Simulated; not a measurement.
Molecular dynamics on a 2×2×2 supercell (24 atoms) of Li₂O (antifluorite), relaxed with r2SCAN. Forces come from r2SCAN: a Nosé-Hoover thermostat at fixed volume, 1700 K, steps of 1 fs. Classical nuclei, no spin polarisation; a few dozen steps show the first response, not equilibrium.

```yaml
crystal:
  lattice:
    - [0.0, 4.5727368935, 4.5727368935]
    - [4.5727368935, 0.0, 4.5727368935]
    - [4.5727368935, 4.5727368935, 0.0]
  atoms:
    - { symbol: O, position: [0.0, 0.0, 0.0] }
    - { symbol: Li, position: [0.125, 0.125, 0.125] }
    - { symbol: Li, position: [0.375, 0.375, 0.375] }
    - { symbol: O, position: [0.0, 0.0, 0.5] }
    - { symbol: Li, position: [0.125, 0.125, 0.625] }
    - { symbol: Li, position: [0.375, 0.375, 0.875] }
    - { symbol: O, position: [0.0, 0.5, 0.0] }
    - { symbol: Li, position: [0.125, 0.625, 0.125] }
    - { symbol: Li, position: [0.375, 0.875, 0.375] }
    - { symbol: O, position: [0.0, 0.5, 0.5] }
    - { symbol: Li, position: [0.125, 0.625, 0.625] }
    - { symbol: Li, position: [0.375, 0.875, 0.875] }
    - { symbol: O, position: [0.5, 0.0, 0.0] }
    - { symbol: Li, position: [0.625, 0.125, 0.125] }
    - { symbol: Li, position: [0.875, 0.375, 0.375] }
    - { symbol: O, position: [0.5, 0.0, 0.5] }
    - { symbol: Li, position: [0.625, 0.125, 0.625] }
    - { symbol: Li, position: [0.875, 0.375, 0.875] }
    - { symbol: O, position: [0.5, 0.5, 0.0] }
    - { symbol: Li, position: [0.625, 0.625, 0.125] }
    - { symbol: Li, position: [0.875, 0.875, 0.375] }
    - { symbol: O, position: [0.5, 0.5, 0.5] }
    - { symbol: Li, position: [0.625, 0.625, 0.625] }
    - { symbol: Li, position: [0.875, 0.875, 0.875] }
kpoints:
  mp_grid: { grid: [4, 4, 4] }
hamiltonian:
  xc: r2scan
scf:
  occupations: { method: fermi_dirac, width: 0.146 }
md:
  ensemble: nvt_nose_hoover
  temperature: 1700
  timestep: 1.0
  n_steps: 30
  initial_velocities: maxwell_boltzmann
  seed: 74
```

Command: `dft run input.yaml --threads 4 --pin off --max-ram 3686MiB --backend cpu --events-out ev --progress --plain --runs-dir out`. It ended after 7.6 min on 4 threads of Arm Neoverse N1, with other jobs on the host, load about 1.0 per core; peak host memory 1.6 GiB.

```
step  t (fs)  T (K)  free energy F from step 0 (meV/atom)  kinetic energy (meV/atom)  largest force (eV/Å)
   0       0   1700                                   0.0                      210.6                  0.00
   1       1   1685                                   1.9                      208.7                  0.29
   2       2   1640                                   7.5                      203.1                  0.58
   3       3   1567                                  16.5                      194.1                  0.88
   4       4   1470                                  28.6                      182.1                  1.17
   5       5   1351                                  43.3                      167.4                  1.46
   6       6   1218                                  59.9                      150.8                  1.73
   7       7   1074                                  77.8                      133.1                  1.99
   8       8    928                                  96.0                      115.0                  2.22
   9       9    786                                 113.7                       97.3                  2.43
  10      10    655                                 130.0                       81.1                  2.64
  11      11    541                                 144.2                       67.0                  2.79
  12      12    450                                 155.5                       55.8                  2.88
  13      13    386                                 163.5                       47.8                  2.88
  14      14    349                                 168.1                       43.3                  2.82
  15      15    340                                 169.2                       42.1                  2.75
  16      16    356                                 167.3                       44.1                  2.64
```

The temperature starts at 1700 K, is lowest at step 15 (340 K, 15 fs) and ends at 356 K. The thermostat hasn't had time to restore it. The atoms start on their lattice sites with kinetic energy alone, so much of it first passes into potential energy. By the last step the atoms have moved 0.24 Å in the root mean square, the drift of the whole cell taken out, 0.43 Å at most. The job's limit cut the run after 16 of 30 steps.

Positions (Å) and forces (eV/Å) at step 16:
```
O   -0.033   0.179   0.164     0.527  -1.911  -0.789
Li   1.168   1.183   1.190     0.854  -0.007   0.102
Li   3.008   3.415   3.464     1.443  -0.375   0.043
O    2.275   2.359   0.045     1.116  -1.389  -0.796
Li   3.386   3.547   1.142    -0.056  -0.946  -0.076
Li   5.722   5.728   3.505     0.900  -0.443   0.618
O    2.393   0.044   2.278    -1.195  -0.133   0.041
Li   3.615   1.006   3.315    -1.230   0.196   0.358
Li   5.928   3.271   5.659    -1.498   1.756  -0.379
O    4.541   2.302   2.446    -0.431  -0.066  -1.440
Li   5.541   3.558   3.061     1.105  -0.007   2.396
Li   8.046   5.642   5.645    -1.446   1.473   0.367
O    0.000   2.411   2.201    -0.271  -2.611  -0.119
Li   1.103   3.204   3.105     0.576   1.694   1.710
Li   3.658   5.495   5.706    -1.688   1.390   0.615
O    2.201   4.575   2.227     0.834  -0.551   0.890
Li   3.612   5.496   3.193    -0.794   0.607   0.897
Li   5.505   8.100   5.713     1.494  -0.625  -0.877
O    2.211   2.282   4.689    -0.305   0.292  -1.095
Li   3.665   3.257   5.443    -0.762   0.339   0.887
Li   5.614   5.664   8.210     1.340   0.876  -0.642
O    4.605   4.595   4.664     0.745  -0.320  -2.431
Li   5.794   5.773   5.830    -0.240  -0.037  -0.073
Li   8.023   7.772   8.008    -1.018   0.796  -0.207
```
